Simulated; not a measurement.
## WC-type GdBi

Level of theory: DFT, PBE+U (U_eff = 6 eV on Gd 4f), scalar-relativistic, collinear spin; plane waves to 420 eV with PAW datasets, Γ-centred 8×8×4 mesh, 0.05 eV Gaussian smearing; PAW files: the program's generated set soft_2.

```
CELL_PARAMETERS angstrom
4.42318 0.00000 0.00000
-2.21159 3.83059 0.00000
0.00000 0.00000 8.00850
ATOMIC_POSITIONS crystal
Gd 0.00000 0.00000 0.00000
Bi 0.66667 0.33333 0.25000
Gd 0.00000 0.00000 0.50000
Bi 0.66667 0.33333 0.75000
```

This is a trial structure: such lanthanide and actinide compounds mostly take the rock-salt structure.

Magnetic state: antiferromagnetic, site spin moments Gd 7.18, -7.18 μB.

The geometry was relaxed with PBE+U and stays fixed; the gap of the first row includes a band path, the others are on their meshes. A negative pressure means that the level wants a smaller cell.

| level | k-mesh | gap (eV) | P (GPa) | largest spin moment (μB) | f electrons (Löwdin) |
| --- | --- | --- | --- | --- | --- |
| PBE+U (U_eff = 6 eV on Gd 4f) | 8×8×4 | metal | 0.0 | 7.18 | 7.02 |

What do the gap, the largest spin moment and the pressure become under PBE+U (U_eff = 1 eV on Gd 4f) (8×8×4)?

Gap zero (metallic), pressure 0.1 GPa, largest spin moment 7.06 μB.

**Reading the ladder.**

From U = 1 to 6 eV on Gd the pressure goes from 0.1 to 0.0 GPa, the crystal stays metallic, and the largest spin moment goes from 7.06 to 7.18 μB.

No row holds spin–orbit coupling, which matters for elements this heavy.

The run wasn't fully tested for a lower electronic state.

Pressures are a third of the stress tensor's trace.

Cost: 9 of the runs behind this (inputs of 4 atoms) needed 39 s to 3.9 min of wall time each (median 63 s), on 2 threads of Arm Neoverse V2. Among them: PBE+U single point, 39 s; PBE+U fixed-volume relaxation (7 runs), 42 to 69 s each. Launch command: `dft run input.yaml --threads 2 --pin off --max-ram 2662MiB --backend cpu --events-out ev --progress --plain --runs-dir out`. This isn't a like-for-like benchmark. The hosts were shared with other jobs. The program was a development build.
